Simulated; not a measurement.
Computed with DFT PBE, scalar-relativistic, plane waves, PAW. All cells share a 420 eV cutoff and Γ-centred k meshes spaced at most about 0.3 Å⁻¹ (2π included). No spin polarisation.

These are static total energies at zero pressure.

**Question.** Order these relaxed structures of AlIn3N4 by energy, lowest first, with the energy over the lowest of them.
A.

```cif
data_structure
_symmetry_space_group_name_H-M 'P-4m2'
_symmetry_Int_Tables_number 115
_cell_length_a 3.4433
_cell_length_b 3.4433
_cell_length_c 9.8056
_cell_angle_alpha 90.000
_cell_angle_beta 90.000
_cell_angle_gamma 90.000
_cell_volume 116.26
loop_
_atom_site_label
_atom_site_type_symbol
_atom_site_symmetry_multiplicity
_atom_site_Wyckoff_symbol
_atom_site_fract_x
_atom_site_fract_y
_atom_site_fract_z
_atom_site_occupancy
Al1 Al 1 a 0.00000 0.00000 0.00000 1
In1 In 2 f 0.50000 0.50000 0.23149 1
In2 In 1 d 0.00000 0.00000 0.50000 1
N1 N 2 g 0.50000 0.00000 0.09555 1
N2 N 2 g 0.00000 0.50000 0.36582 1
```

B.

```cif
data_structure
_symmetry_space_group_name_H-M 'Cmmm'
_symmetry_Int_Tables_number 65
_cell_length_a 6.4640
_cell_length_b 9.1499
_cell_length_c 3.2342
_cell_angle_alpha 90.000
_cell_angle_beta 90.000
_cell_angle_gamma 90.000
_cell_volume 191.29
loop_
_atom_site_label
_atom_site_type_symbol
_atom_site_symmetry_multiplicity
_atom_site_Wyckoff_symbol
_atom_site_fract_x
_atom_site_fract_y
_atom_site_fract_z
_atom_site_occupancy
Al1 Al 2 a 0.00000 0.00000 0.00000 1
In1 In 2 b 0.50000 0.00000 0.00000 1
In2 In 4 f 0.25000 0.75000 0.50000 1
N1 N 4 i 0.50000 0.72964 0.00000 1
N2 N 4 h 0.76555 0.00000 0.50000 1
```

C.

```cif
data_structure
_symmetry_space_group_name_H-M 'Pm-3m'
_symmetry_Int_Tables_number 221
_cell_length_a 4.5881
_cell_length_b 4.5881
_cell_length_c 4.5881
_cell_angle_alpha 90.000
_cell_angle_beta 90.000
_cell_angle_gamma 90.000
_cell_volume 96.58
loop_
_atom_site_label
_atom_site_type_symbol
_atom_site_symmetry_multiplicity
_atom_site_Wyckoff_symbol
_atom_site_fract_x
_atom_site_fract_y
_atom_site_fract_z
_atom_site_occupancy
Al1 Al 1 a 0.00000 0.00000 0.00000 1
In1 In 3 c 0.00000 0.50000 0.50000 1
N1 N 3 d 0.50000 0.00000 0.00000 1
N2 N 1 b 0.50000 0.50000 0.50000 1
```

**Answer.** A (0 meV/atom), B (274 meV/atom), C (332 meV/atom). Forms: A P-4m2; B Cmmm; C Pm-3m. Counting N atoms around Al and In (those within 1.25 times the shortest such distance or 1.15 times the sum of covalent radii; the shortest distance is added where it is long for a bond): A has Al 4, In 4; B has Al 6, In 6; C has Al 6 from 2.3 Å, In 6. All come from invented guesses. Shaken at random and relaxed again, A came back. The lowest form computed isn't among them: it has Al and In ordered on zinc blende sites, space group P-43m (No. 215), 14.5 Å³/atom and lies 12 meV/atom below the best shown.

Cells without such a test can be saddle points. Some structure types and database cells were kept out of the candidates from the start, so a known form may be missing.
